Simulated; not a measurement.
Predict the output of the script below (Python API).

`li3ca.py`:
```python
"""Pressure at which two phases of Li3Ca cross."""

import warnings

import dft
import numpy as np
import pandas as pd

FUNCTIONAL = "pbesol"
ECUT = 520
KSPACING = 0.27
FILLING = "fermi_dirac"
SIGMA = 0.05


def reo3(a_site, b_site, a):
    return (
        dft.Lattice.cubic(a)
        .space_group(221)
        .atom(a_site, (0, 0, 0))
        .atom(b_site, (0.5, 0, 0))
    )


def fe3al(first, second, a):
    return (
        dft.Lattice.fcc(a)
        .space_group(225)
        .atom(first, (0, 0, 0))
        .atom(second, (0.5, 0.5, 0.5))
        .atom(second, (0.25, 0.25, 0.25))
        .primitive()
    )


def compute(name, crystal, pressure=0.0):
    calc = (
        crystal.calculation()
        .functional(FUNCTIONAL)
        .basis(ECUT)
        .kpoints(spacing=KSPACING)
        .occupations(FILLING, width=SIGMA)
    )
    calc = calc.relax(force_tolerance=0.03, max_steps=40, cell=True, pressure=pressure)
    return calc.run(threads=1, pin="off")


def volume_per_atom(outcome):
    return abs(np.linalg.det(outcome.lattice.cell_ang)) / len(outcome.lattice.sites)

warnings.simplefilter("ignore")

phases = {}
phases["ReO3"] = reo3("Ca", "Li", 5.18)
phases["Fe3Al"] = fe3al("Ca", "Li", 7.53)

# H = E + PV, with 1 eV per cubic angstrom equal to 160.2 GPa
pressures = [0, 10, 20, 30]
enthalpy, volume = {name: [] for name in phases}, {name: [] for name in phases}
for p in pressures:
    for name, crystal in phases.items():
        o = compute(name, crystal, pressure=p)
        volume[name].append(volume_per_atom(o))
        enthalpy[name].append(o.report["energy_sigma0_ev"] / len(o.lattice.sites) + p * volume[name][-1] / 160.21766)
gap = np.array(enthalpy["Fe3Al"]) - np.array(enthalpy["ReO3"])
rows = [(p, va, vb, 1000 * d) for p, va, vb, d in zip(pressures, volume["ReO3"], volume["Fe3Al"], gap)]
print(pd.DataFrame(rows, columns=["P (GPa)", "V ReO3 (A^3/atom)", "V Fe3Al (A^3/atom)", "H(Fe3Al) - H(ReO3) (meV/atom)"]).round(4).to_string(index=False))
crossings = [p0 - g0 * (p1 - p0) / (g1 - g0) for p0, p1, g0, g1 in zip(pressures, pressures[1:], gap, gap[1:]) if g0 * g1 < 0]
print("crossing near", [round(float(p), 1) for p in crossings], "GPa") if crossings else print("no crossing in this range")
```

```console
$ python li3ca.py
 P (GPa)  V ReO3 (A^3/atom)  V Fe3Al (A^3/atom)  H(Fe3Al) - H(ReO3) (meV/atom)
       0            67.5840             25.8962                      -911.6053
      10            24.4944             18.0764                     -1831.3758
      20            16.5733             15.1847                     -2062.5741
      30            13.7258             13.4692                     -2105.7203
no crossing in this range
```

Notes:
- Total energies depend on the potentials; only differences at equal settings carry meaning.
- At a fixed pressure a relaxation lowers the enthalpy F + PV, while F alone can rise.
- For the metals among these phases the mesh is modest: differences between phases can be off by up to 40 meV an atom.
- Only these two structures are compared, at zero temperature and with their symmetry kept; either may be hypothetical, and another phase may be lower than both. Differences under about 40 meV an atom lie within the error of mesh and functional.
- The cells are prototypes set up for this calculation and needn't exist.
- Finished in 77 s on 1 thread of Arm Neoverse V2, with other jobs on the host, peak memory 0.58 GiB.
